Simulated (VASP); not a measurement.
# Co3Si10 in VASP: further runs

Aim: see how the results for Co3Si10 move with the level of theory and the settings. Levels: LDA, PBE. Tasks: relaxation of the atoms.

Everything below comes from runs of VASP 6.6.1. Logs are shortened: lines on timing, memory, paths and dates and some standing lists are left out, and cuts for length are marked.

## (1) The slab as given

The cell holds a slab with vacuum, 13 atoms: a = 3.840 Å, b = 3.840 Å, c = 26.980 Å, α = 90.00°, β = 90.00°, γ = 120.00°.

The cell was built by a generator and needn't be a form met in nature.

## (2) Relaxation of the atoms, LDA

File INCAR:

```
PREC = Accurate
ENCUT = 520
EDIFF = 1E-6
ISMEAR = 1
SIGMA = 0.1
LREAL = False
LASPH = True
NELM = 120
ALGO = Fast
ISIF = 2
LWAVE = False
LCHARG = False
IBRION = 2
NSW = 60
EDIFFG = -0.01
KPAR = 2
```

File KPOINTS:

```
Automatic mesh
0
Gamma
  13 13 1
```

File POSCAR:

```
Co3Si10
1.0
    3.8402969286      0.0000000000      0.0000000000
   -1.9201484643      3.3257946983      0.0000000000
    0.0000000000      0.0000000000     26.9800000000
Si Co
10 3
Direct
    0.3333333333      0.6666666667      0.2409191994
    0.6666666667      0.3333333333      0.2698295033
    0.6666666667      0.3333333333      0.3569310600
    0.3333333333      0.6666666667      0.4141586360
    0.0000000000      0.0000000000      0.4713862120
    0.6666666667      0.3333333333      0.5286137880
    0.3333333333      0.6666666667      0.5858413640
    0.0000000000      0.0000000000      0.6430689400
    0.0000000000      0.0000000000      0.7301704967
    0.3333333333      0.6666666667      0.7590808006
    0.0000000000      0.0000000000      0.3855448480
    0.3333333333      0.6666666667      0.5000000000
    0.6666666667      0.3333333333      0.6144551520
```

Potentials or basis: VASP PAW LDA potentials, release 64 (Si, Co).

Started as:

```
cat potpaw_LDA.64/Si/POTCAR potpaw_LDA.64/Co/POTCAR > POTCAR
mpirun -np 2 vasp_std > vasp.out
```

OUTCAR:

```text
PREC = Accurate
   ENCUT = 520
   EDIFF = 1E-6
   ISMEAR = 1
   LREAL = False
   LASPH = True
   NELM = 120
   ISIF = 2
   IBRION = 2
   NSW = 60
   EDIFFG = -0.01

 ion  position               nearest neighbor table
   1  0.333  0.667  0.241-   2 2.35   2 2.35   2 2.35
   2  0.667  0.333  0.270-   3 2.35   1 2.35   1 2.35   1 2.35
   3  0.667  0.333  0.357-  11 2.35  11 2.35  11 2.35   2 2.35   4 2.70   4 2.70   4 2.70
   4  0.333  0.667  0.414-  12 2.32  11 2.35  11 2.35  11 2.35   5 2.70   3 2.70   3 2.70   5 2.70
                             5 2.70   3 2.70
   5  0.000  0.000  0.471-  11 2.32  12 2.35  12 2.35  12 2.35   4 2.70   6 2.70   4 2.70   6 2.70
                             4 2.70   6 2.70
   6  0.667  0.333  0.529-  13 2.32  12 2.35  12 2.35  12 2.35   7 2.70   5 2.70   7 2.70   5 2.70
                             5 2.70   7 2.70
   7  0.333  0.667  0.586-  12 2.32  13 2.35  13 2.35  13 2.35   6 2.70   8 2.70   6 2.70   8 2.70
                             8 2.70   6 2.70
   8  0.000  0.000  0.643-  13 2.35  13 2.35  13 2.35   9 2.35   7 2.70   7 2.70   7 2.70
   9  0.000  0.000  0.730-   8 2.35  10 2.35  10 2.35  10 2.35
  10  0.333  0.667  0.759-   9 2.35   9 2.35   9 2.35
  11  0.000  0.000  0.386-   5 2.32   4 2.35   3 2.35   3 2.35   4 2.35   3 2.35   4 2.35
  12  0.333  0.667  0.500-   4 2.32   7 2.32   5 2.35   6 2.35   6 2.35   5 2.35   5 2.35   6 2.35

  13  0.667  0.333  0.614-   6 2.32   7 2.35   8 2.35   7 2.35   8 2.35   8 2.35   7 2.35

  LATTYP: Found a hexagonal cell.
 ALAT       =     3.8402969286
 C/A-ratio  =     7.0254984189

  Lattice vectors:

 A1 = (   3.8402969286,   0.0000000000,   0.0000000000)
 A2 = (  -1.9201484643,   3.3257946983,   0.0000000000)
 A3 = (   0.0000000000,   0.0000000000,  26.9800000000)

Analysis of symmetry for initial positions (statically):
=====================================================================
 Subroutine PRICEL returns:
 Original cell was already a primitive cell.

 Routine SETGRP: Setting up the symmetry group for a
 hexagonal supercell.

 Subroutine GETGRP returns: Found 12 space group operations
 (whereof  6 operations were pure point group operations)
 out of a pool of 24 trial point group operations.

The static configuration has the point symmetry C_3v.
 The point group associated with its full space group is D_3d.

Analysis of symmetry for dynamics (positions and initial velocities):
=====================================================================
 Subroutine PRICEL returns:
 Original cell was already a primitive cell.

 Routine SETGRP: Setting up the symmetry group for a
 hexagonal supercell.

 Subroutine GETGRP returns: Found 12 space group operations
 (whereof  6 operations were pure point group operations)
 out of a pool of 24 trial point group operations.

The dynamic configuration has the point symmetry C_3v.
 The point group associated with its full space group is D_3d.

 Subroutine INISYM returns: Found 12 space group operations
 (whereof  6 operations are pure point group operations),
 and found     1 'primitive' translations

----------------------------------------------------------------------------------------

                                     Primitive cell

  volume of cell :     344.5896

  direct lattice vectors                    reciprocal lattice vectors
     3.840296929  0.000000000  0.000000000     0.260396531  0.150340008  0.000000000
    -1.920148464  3.325794698  0.000000000     0.000000000  0.300680015  0.000000000
     0.000000000  0.000000000 26.980000000     0.000000000  0.000000000  0.037064492

  length of vectors
     3.840296929  3.840296929 26.980000000     0.300680015  0.300680015  0.037064492

  position of ions in fractional coordinates (direct lattice)
     0.333333333  0.666666667  0.240919199
     0.666666667  0.333333333  0.269829503
     0.666666667  0.333333333  0.356931060
     0.333333333  0.666666667  0.414158636
     0.000000000  0.000000000  0.471386212
     0.666666667  0.333333333  0.528613788
     0.333333333  0.666666667  0.585841364
     0.000000000  0.000000000  0.643068940
     0.000000000  0.000000000  0.730170497
     0.333333333  0.666666667  0.759080801
     0.000000000  0.000000000  0.385544848
     0.333333333  0.666666667  0.500000000
     0.666666667  0.333333333  0.614455152

  ion indices of the primitive-cell ions
   primitive index   ion index
                 1           1
                 2           2
                 3           3
                 4           4
                 5           5
                 6           6
                 7           7
                 8           8
                 9           9
                10          10
                11          11
                12          12
                13          13

----------------------------------------------------------------------------------------

 KPOINTS: Automatic mesh

Automatic generation of k-mesh.
 Grid dimensions read from file:
 generate k-points for:   13   13    1

 Generating k-lattice:

  Cartesian coordinates                     Fractional coordinates (reciprocal lattice)
     0.020030502  0.011564616  0.000000000     0.076923077  0.000000000  0.000000000
     0.000000000  0.023129232  0.000000000     0.000000000  0.076923077  0.000000000
     0.000000000  0.000000000  0.037064492     0.000000000  0.000000000  1.000000000

  Length of vectors
     0.023129232  0.023129232  0.037064492

  Shift w.r.t. Gamma in fractional coordinates (k-lattice)
     0.000000000  0.000000000  0.000000000

 Subroutine IBZKPT returns following result:
 ===========================================

 Found     21 irreducible k-points:

 Following reciprocal coordinates:
            Coordinates               Weight
  0.000000  0.000000  0.000000      1.000000
  0.076923  0.000000  0.000000      6.000000
  0.153846  0.000000  0.000000      6.000000
  0.230769  0.000000  0.000000      6.000000
  0.307692  0.000000  0.000000      6.000000
  0.384615  0.000000  0.000000      6.000000
[... 13 lines left out ...]
  0.384615  0.230769  0.000000      6.000000
  0.307692  0.307692  0.000000      6.000000
   k-points           NKPTS =     21   k-points in BZ     NKDIM =     21   number of bands    NBANDS=     40
   number of dos      NEDOS =    301   number of ions     NIONS =     13
   total plane-waves  NPLWV = 189000
   dimension x,y,z NGX =    30 NGY =   30 NGZ =  210
   dimension x,y,z NGXF=    60 NGYF=   60 NGZF=  420
   ions per type =              10   3
   NGX,Y,Z   is equivalent  to a cutoff of  12.99, 12.99, 12.94 a.u.
   NGXF,Y,Z  is equivalent  to a cutoff of  25.97, 25.97, 25.88 a.u.
 SYSTEM =  unknown system
   PREC   = accura    normal or accurate (medium, high low for compatibility)
   ISTART =      0    job   : 0-new  1-cont  2-samecut
   ICHARG =      2    charge: 1-file 2-atom 10-const
   ISPIN  =      1    spin polarized calculation?
   LNONCOLLINEAR =      F non collinear calculations
   LSORBIT =      F    spin-orbit coupling
   LASPH  =      T    aspherical Exc in radial PAW
   ENCUT  =  520.0 eV  38.22 Ry    6.18 a.u.   7.14  7.14 50.16*2*pi/ulx,y,z
   NELM   =    120;   NELMIN=  2; NELMDL= -5     # of ELM steps
   EDIFF  = 0.1E-05   stopping-criterion for ELM
   LREAL  =      F    real-space projection
   EDIFFG = -.1E-01   stopping-criterion for IOM
   NSW    =     60    number of steps for IOM
   IBRION =      2    ionic relax: 0-MD 1-quasi-New 2-CG
   NFREE  =      1    steps in history (QN), initial steepest desc. (CG)
   ISIF   =      2    stress and relaxation
   ISYM   =      2    0-nonsym 1-usesym 2-fastsym
   POTIM  = 0.5000    time-step for ionic-motion
   TEBEG  =    0.0;   TEEND  =   0.0 temperature during run
   PSTRESS=    0.0 pullay stress
   NELECT =      67.0000    total number of electrons
   NUPDOWN=      -1.0000    fix difference up-down
   EMIN   =  10.00;   EMAX   =-10.00  energy-range for DOS
   EFERMI =   0.00;   METHOD = LEGACY
   ISMEAR =     1;   SIGMA  =   0.10  broadening in eV -4-tet -1-fermi 0-gaus
   EFERMI_NEDOS =   21; number of points for ismear=-14 and -15
   IALGO  =     68    algorithm
   IMIX   =      4    mixing-type and parameters
     AMIX     =   0.40;   BMIX     =  1.00
     AMIX_MAG =   1.60;   BMIX_MAG =  1.00
  volume/ion in A,a.u.               =      26.51       178.88
  Fermi-wavevector in a.u.,A,eV,Ry     =   0.948416  1.792247 12.238353  0.899494
  Thomas-Fermi vector in A             =   2.076603
   LORBIT       =      0    0 simple, 1 ext, 2 COOP (PROOUT), +10 PAW based schemes
   GGA     = CA    functional components
   LHFCALC =     F    Hartree Fock is set to
   AEXX    =    0.0000 exact exchange contribution
   IVDW    =     0    specifies the selected vdW correction
   LEPSILON=     F    determine dielectric tensor
   LRPA    =     F    only Hartree local field effects (RPA)
 conjugate gradient relaxation of ions
 non-spin polarized calculation
 RMM-DIIS sequential band-by-band and
 Methfessel and Paxton  Order N= 1 SIGMA  =   0.10
  energy-cutoff  :      520.00
  volume of cell :      344.59
 maximum number of plane-waves:      9329
 NGX is ok and might be reduce to    30
   NGX = 15   NGY = 15   NGZ =101

--------------------------------------- Ionic step        1  -------------------------------------------

 number of electron      66.9999995 magnetization

 Free energy of the ion-electron system (eV)
  ---------------------------------------------------
  ext. energy  EPLUGINS =         0.00000000
  ---------------------------------------------------
  free energy    TOTEN  =       -85.08967875 eV

  energy without entropy =      -85.08250723  energy(sigma->0) =      -85.08728824

------------------------ aborting loop because EDIFF is reached ----------------------------------------

  FORCE on cell =-STRESS in cart. coord.  units (eV):
  Direction    XX          YY          ZZ          XY          YZ          ZX
  --------------------------------------------------------------------------------------
  -------------------------------------------------------------------------------------
  Total      -12.3425725    -12.3425726     -8.6977399      0.0000000      0.0000000      0.0000000
  in kB      -57.3870743    -57.3870743    -40.4403411      0.0000000      0.0000000      0.0000000
  external PRESSURE =     -51.7381632 kB  Pullay stress =       0.0000000 kB
[... 122 lines left out ...]
  FREE ENERGIE OF THE ION-ELECTRON SYSTEM (eV)
  ---------------------------------------------------
  free  energy   TOTEN  =       -85.3557216761 eV

  energy  without entropy=      -85.3553063280  energy(sigma->0) =      -85.35558323

[... ionic steps 4 to 16 ...]

--------------------------------------- Ionic step       17  -------------------------------------------

 number of electron      66.9999994 magnetization

------------------------ aborting loop because EDIFF is reached ----------------------------------------
[... 89 lines left out ...]
--------------------------------------- Ionic step       19  -------------------------------------------

 number of electron      66.9999994 magnetization

 Free energy of the ion-electron system (eV)
  ---------------------------------------------------
  ext. energy  EPLUGINS =         0.00000000
  ---------------------------------------------------
  free energy    TOTEN  =       -85.63130953 eV

  energy without entropy =      -85.63655368  energy(sigma->0) =      -85.63305758

 E-fermi :   2.5609     XC(G=0):  -6.8485

 val. band max:        2.5386856243   @ k =   0.3077   0.3077   0.0000
 cond. band min:       2.5682581065   @ k =   0.0769   0.0000   0.0000
 fundamental gap:      0.0295724822
 Fermi energy:         2.5608764085

 k-point     1 :       0.0000    0.0000    0.0000
  band No.  band energies     occupation
      1     -10.4133      2.00000
      2      -9.5734      2.00000
      3      -8.6976      2.00000
      4      -8.3335      2.00000
      5      -7.6909      2.00000
      6      -5.0970      2.00000
[... 932 lines left out ...]
  FREE ENERGIE OF THE ION-ELECTRON SYSTEM (eV)
  ---------------------------------------------------
  free  energy   TOTEN  =       -85.6313095313 eV

  energy  without entropy=      -85.6365536760  energy(sigma->0) =      -85.63305758

 reached required accuracy - stopping structural energy minimisation
```

Wall time 26 min (2 MPI ranks of Intel Xeon 6975P-C (Granite Rapids), shared host); peak memory 0.47 GiB.

Results:

| Quantity | Value |
| --- | --- |
| Free energy | -85.6313 eV |
| Energy gained by relaxing | 41.7 meV/atom |
| Ionic steps | 19 |
| Band gap on the k mesh | none (metal or under the smearing width) |

Forces in eV/Å, atoms in the order of the input:
```
Si   0.000  0.000  0.001
Si   0.000  0.000  0.003
Si   0.000  0.000  0.001
Si   0.000  0.000 -0.002
Si   0.000  0.000  0.001
Si   0.000  0.000 -0.001
Si   0.000  0.000  0.002
Si   0.000  0.000 -0.001
Si   0.000  0.000 -0.003
Si   0.000  0.000 -0.001
Co   0.000  0.000  0.000
Co   0.000  0.000  0.000
Co   0.000  0.000  0.000
```

The path:
```tsv
step	energy change (eV)	largest force (eV/Å)	pressure (GPa)
1	0.0000	1.1399	-5.17
2	-0.2038	0.5343	-4.91
3	-0.2660	0.3987	-4.47
4	-0.3045	0.3450	-4.31
5	-0.3609	0.3542	-3.74
6	-0.3991	0.2445	-3.50
7	-0.4411	0.5336	-2.88
8	-0.4669	0.4441	-2.72
9	-0.5138	0.2271	-2.23
10	-0.4675	0.6371	-1.13
11	-0.5200	0.2640	-1.98
12	-0.5325	0.1431	-1.86
13	-0.5380	0.1600	-1.72
14	-0.5411	0.0539	-1.71
15	-0.5415	0.0202	-1.70
16	-0.5415	0.0204	-1.72
17	-0.5416	0.0105	-1.70
18	-0.5416	0.0121	-1.71
19	-0.5416	0.0025	-1.66
```

Final structure:
```
Si Co
1.0
     3.84030    0.00000    0.00000
    -1.92015    3.32579    0.00000
     0.00000    0.00000   26.98000
Si Co
10 3
Direct
  0.33333 0.66667 0.25537
  0.66667 0.33333 0.27925
  0.66667 0.33333 0.36867
  0.33333 0.66667 0.41487
  0.00000 0.00000 0.47471
  0.66667 0.33333 0.52529
  0.33333 0.66667 0.58513
  0.00000 0.00000 0.63133
  0.00000 0.00000 0.72075
  0.33333 0.66667 0.74463
  0.00000 0.00000 0.39237
  0.33333 0.66667 0.50000
  0.66667 0.33333 0.60763
```

Spin polarisation is off, so any magnetic state and its effect on volume and gap are missing.

## (3) Relaxation of the atoms, PBE

File INCAR:

```
  PREC = Accurate
  ENCUT = 520
  EDIFF = 1E-7
  ISMEAR = 1
  SIGMA = 0.1
  LREAL = False
  LASPH = True
  NELM = 120
  ALGO = Normal
  ISIF = 2
  LWAVE = False
  LCHARG = False
  GGA = PE
  IBRION = 2
  NSW = 40
  EDIFFG = -0.01
  KPAR = 2
```

File KPOINTS:

```
regular mesh
0
Gamma
  13 13 1
```

POSCAR is that of step 2.

Potentials or basis: VASP PAW PBE potentials, release 64 (Si, Co).

Started as:

```
cat potpaw_PBE.64/Si/POTCAR potpaw_PBE.64/Co/POTCAR > POTCAR
mpirun -np 2 vasp_std > vasp.out
```

It took 76 min on 2 MPI ranks of Intel Xeon Platinum 8175M at 2.50GHz (Skylake/Cascade Lake), shared host; peak memory 0.61 GiB.

It converged, with:

```
Free energy                  : -76.1267 eV
Energy gained by relaxing    : 20.1 meV/atom
Ionic steps                  : 16
Largest force after relaxing : 0.003 eV/Å
Band gap on the k mesh       : none (metal or under the smearing width)
```

Forces on the atoms (eV/Å):
```
Si   0.000  0.000  0.003
Si   0.000  0.000  0.001
Si   0.000  0.000  0.003
Si   0.000  0.000  0.003
Si   0.000  0.000 -0.002
Si   0.000  0.000  0.002
Si   0.000  0.000 -0.003
Si   0.000  0.000 -0.003
Si   0.000  0.000 -0.001
Si   0.000  0.000 -0.003
Co   0.000  0.000  0.002
Co   0.000  0.000  0.000
Co   0.000  0.000 -0.002
```

The path:
| step | energy change (eV) | largest force (eV/Å) | pressure (GPa) |
| --- | --- | --- | --- |
| 1 | 0.0000 | 1.0182 | -1.78 |
| 2 | -0.1545 | 0.3872 | -1.61 |
| 3 | -0.1858 | 0.2326 | -1.38 |
| 4 | -0.1992 | 0.1650 | -1.28 |
| 5 | -0.2128 | 0.1528 | -1.03 |
| 6 | -0.2223 | 0.1117 | -0.92 |
| 7 | -0.2413 | 0.1263 | -0.57 |
| 8 | -0.2312 | 0.3828 | 0.19 |
| 9 | -0.2454 | 0.1742 | -0.32 |
| 10 | -0.2535 | 0.1106 | -0.20 |
| 11 | -0.2560 | 0.1025 | -0.09 |
| 12 | -0.2597 | 0.0668 | 0.00 |
| 13 | -0.2602 | 0.0570 | 0.06 |
| 14 | -0.2610 | 0.0120 | 0.06 |
| 15 | -0.2610 | 0.0115 | 0.06 |
| 16 | -0.2610 | 0.0032 | 0.05 |

Final structure:
```
Si Co
1.0
     3.84030    0.00000    0.00000
    -1.92015    3.32579    0.00000
     0.00000    0.00000   26.98000
Si Co
10 3
Direct
  0.33333 0.66667 0.24819
  0.66667 0.33333 0.27333
  0.66667 0.33333 0.36408
  0.33333 0.66667 0.41328
  0.00000 0.00000 0.47347
  0.66667 0.33333 0.52653
  0.33333 0.66667 0.58672
  0.00000 0.00000 0.63592
  0.00000 0.00000 0.72667
  0.33333 0.66667 0.75181
  0.00000 0.00000 0.38953
  0.33333 0.66667 0.50000
  0.66667 0.33333 0.61047
```

Levels at points of the mesh, in eV from the Fermi level:
```tsv
k point	band 32	band 33	band 34	band 35	band 36	band 37
(0.00, 0.00, 0.00)	1.38	1.38	1.51	1.56	2.05	2.29
```
